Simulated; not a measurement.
# LaMg (110): surface energy and levels, part 2 of 2

This session takes LaMg and sets out to compute energy, relaxation and work function or band edges of the (110) face.

DFT PBEsol, scalar-relativistic, plane waves, PAW. The steps go on from the part before.

## (5) All atoms of the slab relaxed

input.yaml

```yaml
crystal:
  lattice:
    - [3.905598822, 0.0, 0.0]
    - [0.0, 5.5233508233, 0.0]
    - [0.0, 0.0, 23.285026235]
  atoms:
    - { symbol: La, position: [0.0, 0.5, 0.3220954069] }
    - { symbol: Mg, position: [0.5, 0.0, 0.3220954069] }
    - { symbol: La, position: [0.0, 0.0, 0.440698469] }
    - { symbol: Mg, position: [0.5, 0.5, 0.440698469] }
    - { symbol: La, position: [0.0, 0.5, 0.559301531] }
    - { symbol: Mg, position: [0.5, 0.0, 0.559301531] }
    - { symbol: La, position: [0.0, 0.0, 0.6779045931] }
    - { symbol: Mg, position: [0.5, 0.5, 0.6779045931] }
basis:
  ecutwfc: 420
kpoints:
  mp_grid: { grid: [9, 6, 1] }
hamiltonian:
  xc: pbesol
scf:
  occupations: { method: gaussian, width: 0.1 }
output:
  forces: true
  eigenvalues: true
relax:
  adjacent_minimum: "off"
  f_tol: 0.02
  max_steps: 60
efield:
  axis: 3
  dipole_correction: true
  ramp_width: 0.04
```

Started as:

```bash
$ dft run input.yaml --threads 2 --pin off --max-ram 5632MiB --backend cpu --events-out ev --progress --plain --runs-dir out
```

What it wrote:

```text
Warning: RAYON_NUM_THREADS=2 ignored (pool sized by the plan → 2); use --threads N
Engine: dft, x86_64-unknown-linux-gnu
Pseudopotentials: kind: paw
Pseudopotential: La, paw, valence charge 11, recommended cutoff 420 eV (normal), La.paw
Pseudopotential: Mg, paw, valence charge 10, recommended cutoff 420 eV (normal), Mg.paw
Functional definition: PBEsol
  exchange = pbesol_x
  correlation = pbesol_c
Crystal: 8 atoms, lattice volume = 502.304 Å³
Basis set: ecut = 420 eV, 9859 PW (Γ), exchange–correlation on 54×80×320 points (8 copies of the dense FFT grid, shifted against one another)
Bands: 51, of which v1, the nominal top of the filled ones, is band 42 counted from 1 (41 counted from 0)
Symmetry: 4 space group operations
k-points: 20 of 54
Non-local potential: La, projectors of the file, l = 0: 3, l = 1: 2, l = 2: 2, l = 3: 3
Non-local potential: Mg, projectors of the file, l = 0: 3, l = 1: 2, l = 2: 1
PAW form: soft (Blöchl's): semilocal exchange-correlation on the pseudo side does not see the compensation charge
PAW frozen core: La, regenerated for the run's functional, and the local potential with it (the file was generated under x = pbe(κ = 0.804, μ = 0.2195149727645171), c = pbe(β = 0.06672455060314922))
PAW frozen core: Mg, regenerated for the run's functional, and the local potential with it (the file was generated under x = pbe(κ = 0.804, μ = 0.2195149727645171), c = pbe(β = 0.06672455060314922))
PAW one-centre angular grid: La, 590 points (default); XC on 64 Gauss nodes
PAW one-centre angular grid: Mg, 110 points (default); XC on 64 Gauss nodes
Initial density: superposition of atomic densities (neutral atoms: chi_scale 0, normalization atom), corrected by the library's trained network
Initial wavefunctions: pseudopotential atomic-orbital guess
Functional: x = pbesol(κ = 0.804, μ = 0.12345679012345678), c = pbesol(β = 0.046)
SCF iter   1: F=—  HF=-32291.671550 eV  |F-HF|=—  |Δ(HF+E_count)|=         —  Δρ=2.90e-3  dr2=5.43e-1  ethr=1.77e-3  p=0.000 e·Å  D=7.69e-14 V/Å  ΔV_dip=-0.00 eV  dr2_dipole=2.85e-6  V_vac-E_F(+/−)=3.13/3.13 eV  ⟨swp⟩=11.2  Hψ=5155  notcnv=0
efield: sawtooth ramp at fractional position 0.9800 (placed from the atoms, in the widest stretch of the axis that holds none; the zero of the levels goes with the place), width 0.0400; the density the first Hamiltonian is built on has a dipole p = 0.000 e·Å; the dipole correction subtracts the counter field D = 7.69e-14 V/Å, which shifts the + side's vacuum level by -0.00 eV against the − side's; the planar-averaged density in the ramp window peaks in size at 1.8e-5 e/Å³
preconditioner: auto → LDOS  [metal: Δε(μ)=0.005 eV  Ē_g=2.211 eV  σ=0.100 eV  W_gap=0.03  n_scr=70 (ndim 8)  ℏωp=7.4 eV  f_vac=0.447  D(μ)=9.67/eV (n_scr^D=48)  β→1.0]
SCF iter   2: F=—  HF=-32291.651845 eV  |F-HF|=—  |Δ(HF+E_count)|=   1.97e-2  Δρ=1.24e-3  dr2=2.19e-2  ethr=6.46e-4  p=0.000 e·Å  D=3.94e-5 V/Å  ΔV_dip=-0.00 eV  dr2_dipole=4.23e-6  V_vac-E_F(+/−)=3.24/3.24 eV  ⟨swp⟩=5.2  Hψ=1641  notcnv=0  defer=26
SCF iter   3: F=—  HF=-32291.649535 eV  |F-HF|=—  |Δ(HF+E_count)|=   2.31e-3  Δρ=3.45e-4  dr2=1.00e-3  ethr=2.60e-5  p=0.000 e·Å  D=1.21e-5 V/Å  ΔV_dip=-0.00 eV  dr2_dipole=6.06e-8  V_vac-E_F(+/−)=3.24/3.24 eV  ⟨swp⟩=2.5  Hψ=1584  notcnv=0  defer=25
SCF iter   4: F=—  HF=-32291.649403 eV  |F-HF|=—  |Δ(HF+E_count)|=   1.32e-4  Δρ=1.60e-4  dr2=4.63e-4  ethr=1.20e-6  p=0.000 e·Å  D=4.48e-6 V/Å  ΔV_dip=-0.00 eV  dr2_dipole=5.79e-9  V_vac-E_F(+/−)=3.25/3.25 eV  ⟨swp⟩=2.1  Hψ=1526  notcnv=0  defer=21
SCF iter   5: F=—  HF=-32291.649364 eV  |F-HF|=—  |Δ(HF+E_count)|=   3.93e-5  Δρ=6.12e-5  dr2=4.73e-5  ethr=5.51e-7  p=0.000 e·Å  D=2.12e-8 V/Å  ΔV_dip=-0.00 eV  dr2_dipole=1.07e-8  V_vac-E_F(+/−)=3.25/3.25 eV  ⟨swp⟩=2.0  Hψ=1442  notcnv=0  defer=21
SCF iter   6: F=-32291.649359 eV  HF=-32291.649360 eV  |F-HF|=6.43e-7  |Δ(HF+E_count)|=   4.41e-6  Δρ=1.53e-5  dr2=2.86e-6  ethr=1.19e-8  p=-0.000 e·Å  D=-5.35e-8 V/Å  ΔV_dip=0.00 eV  dr2_dipole=1.78e-9  V_vac-E_F(+/−)=3.25/3.25 eV  ⟨swp⟩=29.4  Hψ=6481  notcnv=0
SCF 1 converged in 6 iterations: F = -32291.649359 eV  dr2 = 2.86e-6
relax step   1: F+E_penalty+E_count = -32291.64935907 eV  Δ(F+E_penalty+E_count) = +0.000e0 eV  max|allowed force component| = 1.672e-1 eV/Å  Δτ_max = 0.0000 Å  (6 SCF iters, dr2 threshold 1.00e-5 eV, accepted)
Initial density: handed on by an earlier stage of this run
Initial wavefunctions: those handed on with the density
iter 1 solved again at ethr=1.06e-3 eV; its pass at ethr=3.10e-3 eV (dr2=8.91e-1 eV) is discarded
SCF iter   1: F=—  HF=-32291.717463 eV  |F-HF|=—  |Δ(HF+E_count)|=         —  Δρ=3.31e-3  dr2=9.18e-1  ethr=1.06e-3  p=-0.000 e·Å  D=-5.35e-8 V/Å  ΔV_dip=0.00 eV  dr2_dipole=3.21e-12  V_vac-E_F(+/−)=3.29/3.29 eV  ⟨swp⟩=1.8  Hψ=3881  notcnv=0  defer=17
efield: sawtooth ramp at fractional position 0.9800 (handed on by an earlier solve), width 0.0400; the density the first Hamiltonian is built on has a dipole p = -0.000 e·Å; the dipole correction subtracts the counter field D = -5.35e-8 V/Å, which shifts the + side's vacuum level by +0.00 eV against the − side's; the planar-averaged density in the ramp window peaks in size at 3.0e-6 e/Å³
preconditioner: auto → LDOS  [metal: Δε(μ)=0.066 eV  Ē_g=2.305 eV  σ=0.100 eV  W_gap=0.33  n_scr=70 (ndim 8)  ℏωp=7.4 eV  f_vac=0.460  D(μ)=6.68/eV (n_scr^D=24)  β→1.0]
SCF iter   2: F=—  HF=-32291.674928 eV  |F-HF|=—  |Δ(HF+E_count)|=   4.25e-2  Δρ=1.34e-3  dr2=1.47e-1  ethr=1.06e-3  p=0.000 e·Å  D=9.86e-8 V/Å  ΔV_dip=-0.00 eV  dr2_dipole=2.94e-8  V_vac-E_F(+/−)=3.20/3.20 eV  ⟨swp⟩=4.7  Hψ=1414  notcnv=0  defer=17
SCF iter   3: F=—  HF=-32291.670471 eV  |F-HF|=—  |Δ(HF+E_count)|=   4.46e-3  Δρ=3.23e-4  dr2=2.14e-3  ethr=1.75e-4  p=-0.000 e·Å  D=-7.35e-7 V/Å  ΔV_dip=0.00 eV  dr2_dipole=1.18e-8  V_vac-E_F(+/−)=3.25/3.25 eV  ⟨swp⟩=2.9  Hψ=1184  notcnv=0  defer=19
SCF iter   4: F=—  HF=-32291.670474 eV  |F-HF|=—  |Δ(HF+E_count)|=   2.99e-6  Δρ=1.44e-4  dr2=2.69e-4  ethr=2.54e-6  p=0.000 e·Å  D=5.65e-7 V/Å  ΔV_dip=-0.00 eV  dr2_dipole=1.14e-14  V_vac-E_F(+/−)=3.26/3.26 eV  ⟨swp⟩=2.6  Hψ=1561  notcnv=0  defer=25
SCF iter   5: F=—  HF=-32291.670270 eV  |F-HF|=—  |Δ(HF+E_count)|=   2.04e-4  Δρ=4.15e-5  dr2=2.41e-5  ethr=3.20e-7  p=-0.000 e·Å  D=-4.40e-8 V/Å  ΔV_dip=0.00 eV  dr2_dipole=1.59e-11  V_vac-E_F(+/−)=3.27/3.27 eV  ⟨swp⟩=2.0  Hψ=1499  notcnv=0  defer=26
SCF iter   6: F=—  HF=-32291.670279 eV  |F-HF|=—  |Δ(HF+E_count)|=   8.41e-6  Δρ=1.70e-5  dr2=5.87e-6  ethr=2.87e-8  p=0.000 e·Å  D=6.89e-8 V/Å  ΔV_dip=-0.00 eV  dr2_dipole=1.91e-11  V_vac-E_F(+/−)=3.27/3.27 eV  ⟨swp⟩=2.2  Hψ=1521  notcnv=0  defer=26
SCF iter   7: F=-32291.670279 eV  HF=-32291.670279 eV  |F-HF|=5.07e-7  |Δ(HF+E_count)|=   5.55e-7  Δρ=4.73e-6  dr2=7.79e-7  ethr=2.08e-9  p=0.000 e·Å  D=3.33e-8 V/Å  ΔV_dip=-0.00 eV  dr2_dipole=6.80e-13  V_vac-E_F(+/−)=3.28/3.28 eV  ⟨swp⟩=24.9  Hψ=5675  notcnv=0
SCF 2 converged in 7 iterations: F = -32291.670279 eV  dr2 = 7.79e-7
relax step   2: F+E_penalty+E_count = -32291.67027874 eV  Δ(F+E_penalty+E_count) = -2.092e-2 eV  max|allowed force component| = 6.352e-2 eV/Å  Δτ_max = 0.1063 Å  (7 SCF iters, dr2 threshold 1.75e-6 eV, accepted)
SCF iter   1: F=—  HF=-32291.674103 eV  |F-HF|=—  |Δ(HF+E_count)|=         —  Δρ=6.55e-4  dr2=4.18e-2  ethr=3.98e-4  p=0.000 e·Å  D=3.33e-8 V/Å  ΔV_dip=-0.00 eV  dr2_dipole=1.04e-10  V_vac-E_F(+/−)=3.27/3.27 eV  ⟨swp⟩=3.2  Hψ=1726  notcnv=0  defer=33
efield: sawtooth ramp at fractional position 0.9800 (handed on by an earlier solve), width 0.0400; the density the first Hamiltonian is built on has a dipole p = 0.000 e·Å; the dipole correction subtracts the counter field D = 3.33e-8 V/Å, which shifts the + side's vacuum level by -0.00 eV against the − side's; the planar-averaged density in the ramp window peaks in size at 2.6e-6 e/Å³
preconditioner: auto → LDOS  [metal: Δε(μ)=0.016 eV  Ē_g=2.266 eV  σ=0.100 eV  W_gap=0.09  n_scr=70 (ndim 8)  ℏωp=7.4 eV  f_vac=0.456  D(μ)=8.48/eV (n_scr^D=40)  β→1.0]
SCF iter   2: F=—  HF=-32291.672089 eV  |F-HF|=—  |Δ(HF+E_count)|=   2.01e-3  Δρ=2.07e-4  dr2=1.16e-3  ethr=4.98e-5  p=0.000 e·Å  D=2.51e-7 V/Å  ΔV_dip=-0.00 eV  dr2_dipole=4.29e-10  V_vac-E_F(+/−)=3.28/3.28 eV  ⟨swp⟩=1.4  Hψ=1195  notcnv=0  defer=32
SCF iter   3: F=—  HF=-32291.672188 eV  |F-HF|=—  |Δ(HF+E_count)|=   9.91e-5  Δρ=6.29e-5  dr2=3.13e-5  ethr=1.38e-6  p=0.000 e·Å  D=2.22e-7 V/Å  ΔV_dip=-0.00 eV  dr2_dipole=3.15e-11  V_vac-E_F(+/−)=3.28/3.28 eV  ⟨swp⟩=2.5  Hψ=1124  notcnv=0  defer=32
SCF iter   4: F=—  HF=-32291.671977 eV  |F-HF|=—  |Δ(HF+E_count)|=   2.11e-4  Δρ=3.12e-5  dr2=1.73e-5  ethr=3.73e-8  p=0.000 e·Å  D=1.06e-7 V/Å  ΔV_dip=-0.00 eV  dr2_dipole=2.26e-12  V_vac-E_F(+/−)=3.28/3.28 eV  ⟨swp⟩=3.0  Hψ=1561  notcnv=0  defer=32
SCF iter   5: F=—  HF=-32291.671976 eV  |F-HF|=—  |Δ(HF+E_count)|=   7.24e-7  Δρ=1.01e-5  dr2=1.86e-6  ethr=2.06e-8  p=0.000 e·Å  D=8.87e-8 V/Å  ΔV_dip=-0.00 eV  dr2_dipole=1.64e-12  V_vac-E_F(+/−)=3.28/3.28 eV  ⟨swp⟩=2.0  Hψ=1440  notcnv=0  defer=32
SCF iter   6: F=—  HF=-32291.671976 eV  |F-HF|=—  |Δ(HF+E_count)|=   3.21e-8  Δρ=3.23e-6  dr2=2.13e-7  ethr=2.21e-9  p=0.000 e·Å  D=3.03e-8 V/Å  ΔV_dip=-0.00 eV  dr2_dipole=2.08e-13  V_vac-E_F(+/−)=3.27/3.27 eV  ⟨swp⟩=2.0  Hψ=1455  notcnv=0  defer=32
SCF iter   7: F=-32291.671976 eV  HF=-32291.671976 eV  |F-HF|=6.52e-9  |Δ(HF+E_count)|=   6.14e-9  Δρ=7.15e-7  dr2=1.33e-8  ethr=1.19e-10  p=0.000 e·Å  D=5.25e-9 V/Å  ΔV_dip=-0.00 eV  dr2_dipole=1.36e-14  V_vac-E_F(+/−)=3.27/3.27 eV  ⟨swp⟩=18.6  Hψ=5123  notcnv=0
SCF 3 converged in 7 iterations: F = -32291.671976 eV  dr2 = 1.33e-8
relax step   3: F+E_penalty+E_count = -32291.67197610 eV  Δ(F+E_penalty+E_count) = -1.697e-3 eV  max|allowed force component| = 1.353e-2 eV/Å  Δτ_max = 0.0159 Å  (7 SCF iters, accepted)
SCF converged after 7 iterations
Free energy (F): -32291.671976 eV
Harris-Foulkes:  -32291.671976 eV  (|F-HF|=6.52e-9)
Internal energy: -32291.630828 eV  (E = F + TS)
E sigma→0 (E₀):  -32291.651402 eV
Entropy (-TS):   -0.041148 eV (-5.144 meV/atom)
Fermi energy:    2.580701 eV
Dipole field:    D = 0.000000 V/Å  (p = 0.000000 e·Å, saw-weighted, corrected)
Work function:   Φ+ = 3.2739 eV   Φ− = 3.2739 eV
Levels:          The Fermi level and band energies are counted from a zero that moves with the ramp; work functions are not
--- Per-component energies (eV) ---
  E_band       = -2087.277659
  E_kinetic    = 1066.438217
  E_local      = -41847.844647  (includes V_loc(G=0)·N_el)
  E_nonlocal   = 772.033064
  E_hartree    = 19508.322410
  E_xc         = -661.975147
  E_vxc        = -729.590724  (∫ρ·V_xc dr)
  E_paw        = -22437.805168  (= ΣΔE_a)
  E_vpaw       = -364.936419  (= ΣTr[D̂ρ^β])
  E_aug_tail   = -0.000006  (compensation charges beyond the density's cutoff)
  E_efield     = 0.000000  (sawtooth field / dipole correction)
  E_vefield    = 0.000000  (∫n·V_field dr)
  E_ewald      = 11308.286962
  E_core_change = 0.913487  (= ΣΔE_core)
  E_smearing   = -0.041148  (= −TS)
  E_closure    = -0.000000  (closes the sum)
  Σ components = -32291.671976   (vs F -32291.671976, Δ=0.00e0)
--- Forces (eV/Å), atoms counted from 1 ---
  atom   1  La    -0.00000000     0.00000000     0.00031695
  atom   2  Mg    -0.00000000     0.00000000     0.00922167
  atom   3  La    -0.00000000     0.00000000    -0.00067990
  atom   4  Mg    -0.00000000     0.00000000    -0.01352862
  atom   5  La    -0.00000000    -0.00000000     0.00067726
  atom   6  Mg     0.00000000    -0.00000000     0.01352721
  atom   7  La     0.00000000    -0.00000000    -0.00031437
  atom   8  Mg     0.00000000    -0.00000000    -0.00922010
  max |Σ_I F_I| component: 1.02e-7 eV/Å
--- Band table (eV; the first three rows and the last of 20) ---
  k-point 0: bands = ["-72.8268", "-72.8268", "-72.3327", "-72.3327", "-39.7809", "-39.7809", "-39.7682", "-39.7682", "-39.7659", "-39.7659", "-39.2825", "-39.2818", "-39.2779", "-39.2772", "-39.2738", "-39.2737", "-30.6315", "-30.6314", "-30.1227", "-30.0716", "-14.4047", "-14.3993", "-14.3559", "-14.3407", "-13.9721", "-13.9718", "-13.9624", "-13.9270", "-13.7018", "-13.6481", "-13.5578", "-13.4931", "-1.9862", "-1.3155", "-0.4533", "-0.2086", "1.7586", "1.8878", "2.0097", "2.1128", "2.1329", "2.5539", "2.9401", "3.1220", "3.2193", "3.5010", "3.5923", "3.6175", "3.6264", "3.8045", "3.8390"]
  k-point 1: bands = ["-72.8268", "-72.8268", "-72.3327", "-72.3327", "-39.7809", "-39.7809", "-39.7682", "-39.7682", "-39.7659", "-39.7659", "-39.2825", "-39.2819", "-39.2778", "-39.2772", "-39.2738", "-39.2737", "-30.6311", "-30.6310", "-30.1194", "-30.0751", "-14.4139", "-14.4024", "-14.3630", "-14.3559", "-13.9715", "-13.9713", "-13.9588", "-13.9431", "-13.6791", "-13.6441", "-13.5539", "-13.4978", "-1.7927", "-1.1421", "-0.2803", "-0.0692", "1.5051", "1.6052", "2.0343", "2.0809", "2.2120", "2.5214", "3.0131", "3.0292", "3.1828", "3.4089", "3.5871", "3.6623", "3.6990", "3.8147", "3.8429"]
  k-point 2: bands = ["-72.8268", "-72.8268", "-72.3327", "-72.3327", "-39.7809", "-39.7809", "-39.7683", "-39.7683", "-39.7659", "-39.7659", "-39.2824", "-39.2820", "-39.2777", "-39.2773", "-39.2738", "-39.2737", "-30.6303", "-30.6303", "-30.1102", "-30.0846", "-14.4310", "-14.4086", "-14.3923", "-14.3702", "-13.9703", "-13.9703", "-13.9614", "-13.9595", "-13.6443", "-13.6333", "-13.5428", "-13.5104", "-1.2566", "-0.6550", "0.0678", "0.2002", "0.8806", "1.1969", "1.6872", "2.0982", "2.3876", "2.4909", "2.7883", "3.0231", "3.3396", "3.3729", "3.5542", "3.6888", "3.7727", "3.8159", "3.8217"]
  k-point 19: bands = ["-72.8268", "-72.8268", "-72.3326", "-72.3326", "-39.7808", "-39.7808", "-39.7681", "-39.7681", "-39.7673", "-39.7673", "-39.2821", "-39.2821", "-39.2773", "-39.2773", "-39.2752", "-39.2752", "-30.5921", "-30.5921", "-30.0582", "-30.0582", "-14.4761", "-14.4761", "-14.3591", "-14.3591", "-14.3129", "-14.3129", "-14.0547", "-14.0547", "-13.8917", "-13.8917", "-13.5717", "-13.5717", "-0.1586", "-0.1586", "0.1894", "0.1894", "1.9964", "1.9964", "2.2896", "2.2896", "2.5983", "2.5983", "2.9114", "2.9114", "3.2467", "3.2467", "3.5255", "3.5255", "3.6398", "3.6398", "3.8095"]
--- Relaxed structure (3 steps of the walk, 3 accepted, 0 SCFs on fresh bases) ---
  F+E_penalty+E_count = -32291.67197610 eV   max|allowed force component| = 1.353e-2 eV/Å
  atoms:
    - { symbol: La, position: [1.8800210281752119e-34, 0.5000000000000001, 0.3259785793393665] }
    - { symbol: Mg, position: [0.5, -7.791012841945817e-35, 0.3241173756530181] }
    - { symbol: La, position: [5.116122797985003e-34, -1.3893064858015269e-34, 0.44290520519699345] }
    - { symbol: Mg, position: [0.5, 0.5000000000000001, 0.4408417609784223] }
    - { symbol: La, position: [-4.037422208048406e-34, 0.5000000000000001, 0.5570948287739994] }
    - { symbol: Mg, position: [0.5, 7.464117198227812e-35, 0.5591582514436384] }
    - { symbol: La, position: [-2.8970815844011464e-34, 6.156534623355786e-35, 0.6740213858792622] }
    - { symbol: Mg, position: [0.5, 0.5000000000000001, 0.6758826127352997] }
```

Run time: 56 s. Hardware: 2 threads of INTEL XEON PLATINUM 8581C at 2.10GHz (Emerald Rapids), shared host; peak memory 0.94 GiB.

The steps of the relaxation:

```
step  energy from step 1 (eV/cell)  largest force component (eV/Å)
   1                        0.0000                          0.1672
   2                       -0.0209                          0.0635
   3                       -0.0226                          0.0135
```

Step 1 is the start.

From the log: work function 3.27 eV.

Plane-averaged electrostatic potential energy of an electron across the slab, counted from the Fermi level:

(z (Å), V (eV)): (1.75, 3.27), (2.04, 3.27), (2.62, 3.27), (2.91, 3.27), (3.49, 3.27), (3.78, 3.26), (4.07, 3.25), (4.66, 3.18), (4.95, 3.10), (5.24, 2.95), (5.82, 2.23), (6.11, 1.43), (6.69, -2.51), (6.99, -6.66), (7.28, -10.56), (7.86, -10.15), (8.15, -6.38), (8.73, -0.09), (9.02, 0.30), (9.31, -1.07), (9.90, -8.92), (10.19, -11.29), (10.77, -7.64), (11.06, -3.55), (11.35, -0.61), (11.93, -0.61), (12.22, -3.55), (12.52, -7.64), (13.10, -11.29), (13.39, -8.92), (13.97, -1.07), (14.26, 0.30), (14.55, -0.09), (15.14, -6.38), (15.43, -10.15), (16.01, -10.56), (16.30, -6.66), (16.59, -2.51), (17.17, 1.43), (17.46, 2.23), (18.05, 2.95), (18.34, 3.10), (18.63, 3.18), (19.21, 3.25), (19.50, 3.26), (19.79, 3.27), (20.37, 3.27), (20.67, 3.27), (21.25, 3.27), (21.54, 3.27)

## (6) What the (110) slab gives

The surface energy is (E_slab − N·E_bulk) / 2A, with N = 8 atoms and A = 21.57 Å².

|  | as cut | relaxed |
| --- | --- | --- |
| surface energy, mean of both faces | 0.90 J/m² | 0.89 J/m² |
| work function | 3.26 eV | 3.27 eV |
| dipole along +c (e·Å/cell) | 0.000 | 0.000 |

Spacings of the planes, from the bottom up:

| plane | atoms | spacing to the next, as cut (Å) | relaxed (Å) | change (%) | rumpling (Å) |
| --- | --- | --- | --- | --- | --- |
| 1 | LaMg | 2.762 | 2.720 | -1.5 | 0.043 |
| 2 | LaMg | 2.762 | 2.707 | -2.0 | 0.048 |
| 3 | LaMg | 2.762 | 2.720 | -1.5 | 0.048 |
| 4 | LaMg |  |  |  | 0.043 |

## (7) Results

This closing draws on all 2 parts.

| quantity | value |
| --- | --- |
| surface energy, (110), cut with LaMg on top | 0.89 J/m² |
| work function, (110), cut with LaMg on top | 3.27 eV |

On (110) the top spacing contracts by 1.5 %, and relaxation gains 0.009 J/m² a face. The runs treat La without spin-orbit coupling.
